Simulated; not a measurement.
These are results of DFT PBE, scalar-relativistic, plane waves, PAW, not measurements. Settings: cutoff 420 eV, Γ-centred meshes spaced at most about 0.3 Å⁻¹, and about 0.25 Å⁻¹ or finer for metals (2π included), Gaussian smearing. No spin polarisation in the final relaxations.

These are static total energies at zero pressure.

Two forms of MgZn₂Te₃ were relaxed alike.

A. Space group P6_3mc (No. 186), hexagonal, a = 4.433 Å, c = 21.977 Å. Mg has 4 Te at 2.77–2.83 Å; Zn on its first site has 4 Te at 2.68–2.70 Å; Zn on its second site has 4 Te at 2.68–2.71 Å; Te on its first site has 3 Zn at 2.71 Å and 1 Mg at 2.83 Å; Te on its second site has 1 Zn at 2.68 Å and 3 Mg at 2.77 Å; 1 more site not described.

B. Space group P-3m1 (No. 164), trigonal, a = 4.121 Å, c = 10.195 Å. Mg has 6 Te at 2.97 Å; around Zn lie 6 Te at 2.89–2.91 Å; Te on a site of symmetry -3m has 6 Zn at 2.91 Å; Te on a site of symmetry 3m is surrounded by 3 Zn at 2.89 Å and 3 Mg at 2.97 Å.

Question: Which form is favoured at zero pressure, and by what margin per atom?

Answer: A is lower, by 228 meV/atom. A has Mg and Zn ordered on wurtzite sites, space group P6_3mc (No. 186), 31.2 Å³/atom and a gap of 1.24 eV on its mesh; B has Mg and Zn ordered on rock salt sites, space group P-3m1 (No. 164), 25.0 Å³/atom and no gap. Counting Te atoms around Mg and Zn (those within 1.25 times the shortest such distance or 1.15 times the sum of covalent radii, 1.27 where that leaves under three), A has Mg 4, Zn 4 and B has Mg 6, Zn 6. The lower one is the more open, so pressure narrows the difference. Both come from invented guesses. A third cell relaxed alike, in P3m1, lies 4 meV/atom below the lower of the two.

Spin–orbit coupling, which can matter for Te, is left out. Kohn–Sham gaps at this level usually fall short of measured ones. The missing spin–orbit coupling can work the other way here. Cells relaxed within their symmetry can be saddle points.

Cost: 3 of the runs behind this (PBE cell relaxation; inputs of 6 to 12 atoms) needed 2.7 to 7.6 min of wall time each, on one thread of Intel Xeon at 2.5 GHz (Skylake/Cascade Lake). Launch command: `dft run input.yaml --threads 1 --pin off --max-ram 2560MiB --backend cpu --events-out ev --progress --plain --runs-dir out`. The hosts were shared with other jobs. The program was a development build.
